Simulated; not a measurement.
All cells: G0W0@PBE, full frequency by contour deformation, all-electron datasets in plane waves (scalar-relativistic, Gaussian nuclei); response cutoff 200 eV, empty bands to 200 eV, primitive cells on a 4×4×4 mesh, no spin-orbit coupling. Band edges are those of the mesh. The mesh is coarse, the sums aren't at the basis limit and many cells are compressed or hypothetical, so the values aren't those of the ambient crystals.

Task: Which cell has the G0W0 correction to the gap between the Kohn-Sham band edges equal to 0.80 eV?
A.
```yaml
crystal:
  lattice:
    - [0.00000, 2.80000, 2.80000]
    - [2.80000, 0.00000, 2.80000]
    - [2.80000, 2.80000, 0.00000]
  atoms:
    - { symbol: Al, position: [0.00000, 0.00000, 0.00000] }
    - { symbol: As, position: [0.25000, 0.25000, 0.25000] }
```
B.
```yaml
crystal:
  lattice:
    - [0.00000, 3.26000, 3.26000]
    - [3.26000, 0.00000, 3.26000]
    - [3.26000, 3.26000, 0.00000]
  atoms:
    - { symbol: K, position: [0.00000, 0.00000, 0.00000] }
    - { symbol: Br, position: [0.50000, 0.50000, 0.50000] }
```
C.
```
CELL_PARAMETERS angstrom
1.35100 0.78000 4.56767
-1.35100 0.78000 4.56767
0.00000 -1.56000 4.56767
ATOMIC_POSITIONS crystal
Al 0.00000 0.00000 0.00000
Li 0.50000 0.50000 0.50000
O 0.25000 0.25000 0.25000
O 0.75000 0.75000 0.75000
```
D.
```
Tl Cl
1.0
     3.80000    0.00000    0.00000
     0.00000    3.80000    0.00000
     0.00000    0.00000    3.80000
Tl Cl
1 1
Direct
  0.00000 0.00000 0.00000
  0.50000 0.50000 0.50000
```
E.
```
Al P
1.0
     0.00000    2.63445    2.63445
     2.63445    0.00000    2.63445
     2.63445    2.63445    0.00000
Al P
1 1
Direct
  0.00000 0.00000 0.00000
  0.25000 0.25000 0.25000
```

Result: E. The others: TlCl 1.15 eV, LiAlO2 2.92 eV, AlAs 0.70 eV, KBr 2.61 eV.

Model cells at fixed atoms, which needn't be the relaxed known crystals. The mesh overscreens AlP, AlAs strongly, which shrinks the G0W0 correction.
